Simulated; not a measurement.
Level of theory: DFT PBE, scalar-relativistic, plane waves, PAW. All cells share a 420 eV cutoff and Γ-centred k meshes spaced at most about 0.3 Å⁻¹ (about 0.25 or finer for metals, 2π included). No spin polarisation.

Each guess is relaxed in cell and atoms at zero pressure, on a coarse mesh first where it starts far from rest and then on a converged one. The steps can't lower the symmetry of the start, but it can rise. Energies are static (0 K, no zero-point motion).

Two unrelaxed guesses for MgCd₃O:

A.

```
CELL_PARAMETERS angstrom
4.19250 0.00000 0.00000
0.00000 4.19250 0.00000
0.00000 0.00000 5.30500
ATOMIC_POSITIONS crystal
Mg 0.00000 0.00000 0.00000
Cd 0.50000 0.50000 0.10590
Cd 0.00000 0.50000 0.50000
Cd 0.50000 0.00000 0.50000
O 0.50000 0.50000 0.66200
```

B.

```
CELL_PARAMETERS angstrom
4.41261 0.00000 0.00000
0.00000 4.41261 0.00000
0.00000 0.00000 4.41261
ATOMIC_POSITIONS crystal
Mg 0.50000 0.50000 0.50000
Cd 0.50000 0.00000 0.00000
Cd 0.00000 0.50000 0.00000
Cd 0.00000 0.00000 0.50000
O 0.00000 0.00000 0.00000
```

Question: Do they relax into the same structure? If not, which is lower?

Answer: No. A ends lower, by 83 meV/atom. A: P4mm at 18.6 Å³/atom → P4mm at 20.5 Å³/atom; B: Pm-3m at 17.2 Å³/atom → Pm-3m (antiperovskite type) at 20.8 Å³/atom. Counting Cd or Mg atoms around O (for each partner element, those within 1.25 times its shortest distance or 1.15 times the sum of covalent radii, where it is the nearest in units of that sum or under 1.3), the end of A has O 5 and the end of B has O 6. End of A. Conventional cell: a = 4.343 Å, c = 5.426 Å. Mg has 8 Cd at 3.08–3.25 Å, 4 O at 3.67 Å and 4 Cd at 3.71 Å; Cd on a site of symmetry 4mm has 1 O at 2.21 Å, 4 Mg at 3.08 Å and 4 Cd at 3.11 Å; around O lie 1 Cd at 2.21 Å, 4 Cd at 2.39 Å, 1 Cd at 3.21 Å and 4 Mg at 3.67 Å; 1 more site not described. End of B. Conventional cell: a = 4.701 Å. Mg is surrounded by 12 Cd at 3.32 Å; Cd is surrounded by 2 O at 2.35 Å, 4 Mg at 3.32 Å and 8 Cd at 3.32 Å; O is surrounded by 6 Cd at 2.35 Å.

Ends held by symmetry can be saddle points.
